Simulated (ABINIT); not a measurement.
A calculation with ABINIT 10.8.3 (patched build) of TiO (ASE script, Cartesian positions):

Contents of run.py:

```python
import json, os
import numpy as np
from ase.units import GPa
from ase.calculators.abinit import Abinit, AbinitProfile
from ase.io import read

atoms = read('TiO.xyz')

profile = AbinitProfile(command='abinit', pp_paths=[os.path.abspath('pseudos')])
params = dict(
    pps='pawxml', xc='PBE',
    ecut=625.8619,
    pawecutdg=1224.5124,
    pawxcdev=0,
    pawovlp=30,
    kptopt=1,
    ngkpt=[9, 9, 7],
    nshiftk=1,
    shiftk=[0.0, 0.0, 0.0],
    ixc=11,
    nband=13,
    occopt=3,
    tsmear=0.05,
    nstep=100,
    tolvrs=1e-09,
    prtwf=0,
    prtden=0,
)

atoms.calc = Abinit(profile=profile, directory='run', **params)
energy = atoms.get_potential_energy()
forces = atoms.get_forces()
stress = atoms.get_stress()
print(f'energy {energy:.6f} eV')
print('forces (eV/A)')
print(np.round(forces, 5))
print('stress (GPa, Voigt, tension positive)', np.round(stress / GPa, 4))
json.dump(dict(energy=energy, forces=forces.tolist(), stress=stress.tolist(), cell=atoms.cell.tolist(), frac=atoms.get_scaled_positions(wrap=False).tolist()), open('results.json', 'w'))
```

TiO.xyz

```xyz
2
Lattice="3.0093900000 0.0000000000 0.0000000000 0.0000000000 3.0093900000 0.0000000000 0.0000000000 0.0000000000 3.6804200000" Properties=species:S:1:pos:R:3 pbc="T T T"
Ti     0.0000000000      0.0000000000      0.0000000000
O      0.0000000000      0.0000000000      1.8402100000
```

Potentials or basis: JTH PAW PBE v2.0.

Launch:

```bash
$ python run.py
```

The cell was built by a generator and needn't be a form met in nature.

Task: Write the same calculation in another form: native input, structure from a POSCAR.

Result: As run:

File run.abi:

```
# Pseudopotentials
pp_dirpath "./"
pseudos "Ti.GGA_PBE-JTH.xml, O.GGA_PBE-JTH.xml"

# Structure
structure "poscar:POSCAR"
natom 2

# Plane-wave basis
ecut 23.0
pawecutdg 45.0
pawxcdev 0
pawovlp 30

# k points
kptopt 1
ngkpt 9 9 7
nshiftk 1
shiftk 0.0 0.0 0.0

# Exchange and correlation
ixc 11

# Bands and occupations
nband 13
occopt 3
tsmear 0.05 eV

# SCF cycle
nstep 100
tolvrs 1.0e-9

# Output
iomode 3
prtwf 0
prtden 0
prteig 0
prtebands 0
enunit 2
```

Contents of POSCAR:

```
TiO
1.0
    3.0093900000      0.0000000000      0.0000000000
    0.0000000000      3.0093900000      0.0000000000
    0.0000000000      0.0000000000      3.6804200000
Ti O
1 1
Direct
    0.0000000000      0.0000000000      0.0000000000  Ti
    0.0000000000      0.0000000000      0.5000000000  O
```

Potentials or basis: JTH PAW PBE v2.0.

Launch:

```bash
$ abinit run.abi > log 2>&1
```

Both were run:

|  | ASE script, Cartesian positions | native input, structure from a POSCAR |
| --- | --- | --- |
| Pressure | 0.4 GPa | 0.4 GPa |
| Band gap on the k mesh | none (metal or under the smearing width) | none (metal or under the smearing width) |

Keys that steer only the numerical path or the files written may differ.

Caveat: semilocal functionals often make such compounds metallic where correlation or magnetic order opens a gap, which also shifts bond lengths; the atomic spheres overlap.

Timing: two timed runs behind this (PBE single point; inputs of 2 atoms) took 35 s of wall time each, on one thread of Arm Neoverse V1. The hosts were shared with other jobs, which can slow a run.
